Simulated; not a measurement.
## MnO₂ single point

input.yaml

```yaml
crystal:
  lattice:
    - [4.437296, 0.026536, -0.015046]
    - [0.026536, 4.3806, 0.015976]
    - [-0.01022, 0.010852, 2.962267]
  atoms:
    - { symbol: Mn, position: [0.00271, 0.031591, 0.956945], spin: 4.5, spin_axis: [0.13477, -0.79667, -0.5892] }
    - { symbol: Mn, position: [0.499254, 0.518279, 0.488524], spin: 4.5, spin_axis: [0.83535, 0.43271, 0.33905] }
    - { symbol: O, position: [0.310727, 0.31907, 0.966548] }
    - { symbol: O, position: [0.21272, 0.81474, 0.507808] }
    - { symbol: O, position: [0.702058, 0.723724, 0.973] }
    - { symbol: O, position: [0.829917, 0.179535, 0.509723] }
kpoints:
  mp_grid: { grid: [4, 4, 6], shift: [0.5, 0.5, 0.5] }
magnetization:
  noncollinear: true
  spin_orbit: true
scf:
  occupations: { method: fermi_dirac }
  lower_state_search: "off"
  max_iter: 200
hamiltonian:
  pseudopotentials: { kind: paw_fr }
  xc: pbe
basis:
  ecutwfc: 420
  fft_grid_basis: typed
output:
  forces: true
  stress: true
  eigenvalues: true
  populations: true
  elf: true
  write_potential: true
  volumetric_format: npy
  dos:
    e_range: [-12, 8]
    de: 0.05
    projected: { site_lists: { Mn: [Mn], O: [O] } }
    method: { smearing: { sigma: 0.1, scheme: gaussian } }
checkpoint:
  read: saved_state
```

The saved state is an earlier solution for the same cell, perhaps on another mesh. Magnetic state (reached from a saved solution, and it need not be the lowest): Mn1 along (-0.56, -0.82, -0.13), Mn2 along (0.56, 0.82, 0.13).

Output (shortened):

```
Warning: output.stress: scf.convergence.dr2_threshold = 1e-7 eV (the SCF's general default) is looser than the 6e-10 eV advised for a printed stress (1e-10 eV for each atom of the cell: 6).
Pseudopotentials: kind: paw_fr
Pseudopotential: Mn, paw_fr, valence charge 15, recommended cutoff 420 eV (normal), Mn.paw#standard-fr
Pseudopotential: O, paw_fr, valence charge 6, recommended cutoff 420 eV (normal), O.paw#standard-fr
Functional definition: PBE
  exchange = pbe_x(kappa = kappa, mu = beta*pi^2/3)
  correlation = pbe_c(beta = beta)
Crystal: 6 atoms, lattice volume = 57.577 Å³
Basis set: ecut = 420 eV, 1131 PW (Γ), exchange–correlation on 60×60×40 points (8 copies of the dense FFT grid, shifted against one another)
Bands: 66, of which v1, the nominal top of the filled ones, is band 54 counted from 1 (53 counted from 0)
Symmetry: 1 space group operations
Magnetic group: BNS 1.1 (UNI 1), of the structure as read, at distance tolerance 3.9e-5 Å
k-points: 96
Initial density: read from a saved state, or passed on in memory by an earlier SCF of this step, an earlier step, the calling program or the single point that the run made first
Starting moments: Σ|m| = 9 μB on 2 of 6 sites; this step starts from the density that it was given
Functional: x = pbe(κ = 0.804, μ = 0.2195), c = pbe(β = 0.0667)
Magnetization: |M| = 0.0060 μB,  M = (-0.0044, +0.0040, -0.0007) μB
Absolute magnetization: 5.4837 μB (∫|m|, with the PAW one-centre terms)
  site 0: m = (-1.1144, -1.6126, -0.2480) μB, |m| = 1.9758 μB  (R = 0.68 Å)
  site 1: m = (+1.2272, +1.7837, +0.2733) μB, |m| = 2.1822 μB  (R = 0.75 Å)
  site 2: m = (+0.0148, +0.0218, +0.0030) μB, |m| = 0.0266 μB  (R = 0.77 Å)
  site 3: m = (-0.0062, -0.0083, -0.0017) μB, |m| = 0.0105 μB  (R = 0.75 Å)
  site 4: m = (+0.0117, +0.0174, +0.0030) μB, |m| = 0.0212 μB  (R = 0.79 Å)
  site 5: m = (-0.0606, -0.0883, -0.0132) μB, |m| = 0.1079 μB  (R = 0.68 Å)
Free energy (F): -10067.1827 eV
Harris-Foulkes:  -10067.1827 eV  (|F-HF|=2.66e-9)
Internal energy: -10067.1547 eV  (E = F + TS)
E sigma→0 (E₀):  -10067.1687 eV
Entropy (-TS):   -0.0280 eV (-4.663 meV/atom)
Fermi energy:    10.4866 eV
--- Per-component energies (eV) ---
  E_band       = -608.9525
  E_kinetic    = 1298.9711
  E_local      = -5581.3033  (includes V_loc(G=0)·N_el)
  E_nonlocal   = 666.1671
  E_hartree    = 2195.9099
  E_xc         = -520.3522
  E_vxc        = -664.8892  (∫ρ·V_xc dr)
  E_paw        = -3221.7724  (= ΣΔE_a)
  E_vpaw       = -719.7306  (= ΣTr[D̂ρ^β])
  E_aug_tail   = 0.0098  (compensation charges beyond the density's cutoff)
  E_ewald      = -4904.7847
  E_smearing   = -0.0280  (= −TS)
--- Forces (eV/Å), atoms counted from 1 ---
  atom   1  Mn     2.4806    -3.2371     2.9435
  atom   2  Mn     0.5833     0.7163    -0.0850
  atom   3  O      0.5154     0.2820     0.7889
  atom   4  O     -0.3692     0.2699    -0.8369
  atom   5  O     -0.4246    -1.2492     0.5221
  atom   6  O     -2.7855     3.2181    -3.3326
--- Stress (GPa, compression-positive) ---
        2.4104      -5.6089       6.1015
       -5.6090       2.3671      -6.6928
        6.1016      -6.6926      -1.2058
  P = ⅓ Tr σ = 1.1906 GPa (11.906 kbar)
--- Löwdin populations: 6 sites ---
  site symbol       q [e]
     0     Mn     13.6905
     1     Mn     13.6636
     2      O      6.6389
     3      O      6.6062
     4      O      6.6524
     5      O      6.5586
  spilling = 0.0035 (of n_electrons = 54.0000)
```

Origin: a cell with some sites substituted, so it need not be a known compound. Caveats: the SCF threshold is loose for a stress; the k mesh is coarse if the cell is a metal; atoms or cell far from equilibrium.

Run time: the run behind this (6 atoms in its input) took 91 s of wall time on 2 threads (processor not recorded). The program was a development build.
